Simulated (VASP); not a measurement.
Input of a VASP 6.6.1 run:

The input INCAR:

```
PREC     = Normal         # precision mode
ENCUT    = 520            # plane-wave cutoff, eV
EDIFF    = 1E-4           # SCF threshold, eV
ISMEAR   = 0              # smearing method
SIGMA    = 0.15           # smearing width, eV
LREAL    = F              # projectors in reciprocal space
LASPH    = T              # aspherical terms in the spheres
NELM     = 60             # most SCF steps
ALGO     = Fast           # electronic algorithm
ISIF     = 3              # what is computed and relaxed
LWAVE    = F              # write WAVECAR
LCHARG   = F              # write CHGCAR
GGA      = PE             # functional
IBRION   = 2              # ionic algorithm
NSW      = 24             # ionic steps
EDIFFG   = -0.08          # ionic threshold
KPAR     = 2
```

Contents of KPOINTS:

```
regular mesh
0
Gamma
  3 5 4
```

POSCAR

```
TiSi
1.0
    6.5400000000      0.0000000000      0.0000000000
    0.0000000000      3.6400000000      0.0000000000
    0.0000000000      0.0000000000      5.0000000000
Ti Si
4 4
Direct
    0.8200000000      0.7500000000      0.8750000000
    0.1800000000      0.2500000000      0.1250000000
    0.6800000000      0.2500000000      0.3750000000
    0.3200000000      0.7500000000      0.6250000000
    0.9640000000      0.7500000000      0.3900000000
    0.0360000000      0.2500000000      0.6100000000
    0.4640000000      0.7500000000      0.1100000000
    0.5360000000      0.2500000000      0.8900000000
```

Potentials or basis: VASP PAW PBE potentials, release 64 (Ti_sv, Si).

Run with:

```bash
$ cat potpaw_PBE.64/Ti_sv/POTCAR potpaw_PBE.64/Si/POTCAR > POTCAR
$ mpirun -np 2 vasp_std > vasp.out
```

Problem. Predict the space group after relaxing (to 0.05 Å).

Solution. Pnma (No. 62).

Problem. Estimate the band gap on the k mesh.

Solution. None (metal or under the smearing width).

Problem. Predict the relaxed cell.

Solution. a = 6.505 Å, b = 3.643 Å, c = 5.029 Å, α = 90.00°, β = 90.00°, γ = 90.00°.

Stress tensor (GPa, compression positive):
```
 0.81  0.00  0.00
 0.00  0.10  0.00
 0.00  0.00 -0.51
```

The PBE cell relaxation behind this (8 atoms in its input) took 2.5 min of wall time on 2 MPI ranks of AMD EPYC 9R45 (Zen 5). The host was shared with other jobs, which can slow a run.
